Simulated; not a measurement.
TlI in the CsCl structure, relaxed with r2SCAN, was run in a plane-wave code under altered settings. All numbers are computed, without spin polarisation but where a row says otherwise.

```xyz
2
Lattice="4.2441 0.0000 0.0000 0.0000 4.2441 0.0000 0.0000 0.0000 4.2441" Properties=species:S:1:pos:R:3 pbc="T T T"
Tl    0.0000    0.0000    0.0000
I     2.1221    2.1221    2.1221
```

The base run's other keys:
```yaml
kpoints:
  mp_grid: { grid: [4, 4, 4] }
hamiltonian:
  xc: hse06
scf:
  occupations: { method: fixed }
  n_extra_bands: 4
```

It takes 11 iterations with 1503 plane waves at 420 eV and 10 k points, and leaves a mean stress of +0.41 GPa. The gap over this mesh is 2.414 eV.

Outcomes, with energy and stress as changes against the base:
```
                                  setting    outcome  ΔF (meV/atom)  Δ mean stress (GPa)  gap on the mesh (eV)  iterations
   PBE hybrid, exx coeff 0.75, unscreened  converged              –                 -0.6                 5.642          15
PBE hybrid, exx coeff -0.2, omega 0.3 1/Å    refused              –                    –                     –           –
PBE hybrid, exx coeff -0.2, omega 0.1 1/Å    refused              –                    –                     –           –
 PBE hybrid, exx coeff 0.3, omega 0.3 1/Å  converged              –                  0.0                 2.339          11
             scf.occupations: tetrahedron    refused              –                    –                     –           –
           scf.occupations: fermi_dirac 4    cut off              –                    –                     –          55
```
A dash marks a value that wasn't obtained or can't be compared. «Cut off» means the job's short time limit, which needn't be the setting's fault. Stress is positive in compression.

- PBE hybrid, exx coeff 0.75, unscreened. That is 75 % exact exchange, at all ranges, against HSE06's 25 % screened at 0.208 1/Å. The mean stress moves by -0.6 GPa and the gap on the mesh by +3.228 eV (to 5.642). Totals of different functionals aren't comparable.
- PBE hybrid, exx coeff -0.2, omega 0.3 1/Å. It is rejected at once. Error: invalid value for `hamiltonian.xc.exx.coeff`: must be finite and in (0, 1]; got -0.2
- PBE hybrid, exx coeff -0.2, omega 0.1 1/Å. The program doesn't start. Error: invalid value for `hamiltonian.xc.exx.coeff`: must be finite and in (0, 1]; got -0.2
- PBE hybrid, exx coeff 0.3, omega 0.3 1/Å. That is 30 % exact exchange, screened with ω = 0.3 1/Å, against HSE06's 25 % screened at 0.208 1/Å. The mean stress moves by 0.0 GPa and the gap on the mesh by -0.075 eV (to 2.339). Totals of different functionals aren't comparable.
- scf.occupations: tetrahedron. It is rejected at once. Error: 2 input errors — fix all and re-run
- scf.occupations: fermi_dirac 4. The run had no result when its short time limit came, after 55 iterations (the base needs 11). Error: SIGTERM received: cancelled by the caller after 1 completed SCF iterations

Spin-orbit coupling is left out; in compounds of Pb, Bi, Tl or Hg it can lower a gap by up to about 1 eV, split its edges or invert the bands.

The program warns that its thresholds are loose for a hybrid's stress.

The meshes of the hybrids are coarse, so their gaps aren't converged to the digits shown.
